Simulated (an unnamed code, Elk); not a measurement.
# Core holes on Sn in elemental Sn

```yaml
crystal:
  lattice:
    - [0.00000, 3.32889, 3.32889]
    - [3.32889, 0.00000, 3.32889]
    - [3.32889, 3.32889, 0.00000]
  atoms:
    - { symbol: Sn, position: [0.87500, 0.87500, 0.87500] }
    - { symbol: Sn, position: [0.12500, 0.12500, 0.12500] }
```

This is a prototype cell at a chosen volume, and whether it is the ground state is a separate question.

Computed with Elk 11.2.3 (with local patches); functional LDA, scalar-relativistic. Settings: a Γ-centred 7×7×7 k mesh, Fermi–Dirac smearing of 0.082 eV, R·Kmax = 7, lmax = 8, sphere radii Sn 2.58 bohr, no spin polarisation. Methods: all-electron APW+lo with Dirac cores.

Spin–orbit coupling is left out of the bands (the Dirac cores keep it), which matters for the heavy atoms. Elk's basis wasn't converged run by run.

Part or all of an electron is taken from a core state of atom 1 (Sn) and put into the lowest empty bands, so the cell stays neutral. The hole repeats at 4.7 Å and is shared by both spins, which makes its energy higher than that of a spin-polarised hole, most of all for deep s shells.

| hole | ground-state level below the Fermi level (eV) | ΔE per electron (eV) | level below the new Fermi level (eV) | valence charge drawn into the sphere (e) |
| --- | --- | --- | --- | --- |
| 0.50 in 3d5/2 | 465.08 | 473.71 | 482.23 | ? |
| 1.00 in 3d5/2 | 465.08 | 482.02 | 498.87 | 0.824 |
| 1.00 in 3d3/2 | 473.77 | 490.96 | 508.05 | 0.825 |

What belongs in the row "0.50 in 3d5/2", column "valence charge drawn into the sphere (e)"?

0.403.

Which two entries should agree by Slater's transition-state argument, and do they?

The level at half a hole and the energy of the whole hole: 482.23 against 482.02 eV, a difference of 0.21 eV. The whole hole costs 16.9 eV more than the depth of the ground-state level.

What spin–orbit splitting do the two whole holes give?

8.93 eV, against 8.69 eV between the ground-state levels.

What does the unnamed code give on PAW files with a hole dataset, in the same cell and mesh (cutoff 420 eV, files made under PBE, valence without spin)?

3d 484.83 eV. For p, d and f shells these are weighted means of the spin–orbit lines, which lie above the line of higher j. The two programs treat the hole's spin and the core's relativity in different ways, so their absolute values needn't agree.

Replace the atom by Sb (the equivalent core). How alike is the screening?

The sphere gains 0.876 e over the ground state, against 0.824 e of valence charge with the whole hole.

The f density of states in the atom's sphere (states/eV, from each run's Fermi level), which dipole absorption from the hole's shell reaches:

| E (eV) | ground state | whole hole | Z+1 |
| --- | --- | --- | --- |
| -1.0 | 0.002 | 0.001 | 0.001 |
| -0.5 | 0.001 | 0.003 | 0.003 |
| 0.0 | 0.000 | 0.005 | 0.004 |
| 0.5 | 0.001 | 0.004 | 0.004 |
| 1.0 | 0.003 | 0.003 | 0.003 |
| 1.5 | 0.006 | 0.005 | 0.005 |
| 2.0 | 0.005 | 0.007 | 0.006 |
| 2.5 | 0.004 | 0.006 | 0.005 |
| 3.0 | 0.006 | 0.007 | 0.007 |
| 3.5 | 0.007 | 0.010 | 0.010 |
| 4.0 | 0.007 | 0.011 | 0.011 |
| 4.5 | 0.009 | 0.006 | 0.006 |
| 5.0 | 0.011 | 0.005 | 0.005 |
| 5.5 | 0.009 | 0.010 | 0.009 |
| 6.0 | 0.006 | 0.018 | 0.017 |
| 6.5 | 0.008 | 0.018 | 0.017 |
| 7.0 | 0.016 | 0.024 | 0.023 |
| 7.5 | 0.018 | 0.024 | 0.023 |
| 8.0 | 0.022 | 0.028 | 0.027 |
| 8.5 | 0.025 | 0.036 | 0.035 |
| 9.0 | 0.026 | 0.030 | 0.029 |
| 9.5 | 0.033 | 0.038 | 0.035 |

Wall time of the runs with 2 atoms in the input: unnamed code, 7.1 s. They ran on one thread of Arm Neoverse V1. Each time covers all that its run computed. The hosts were shared, and the unnamed code was a development build.
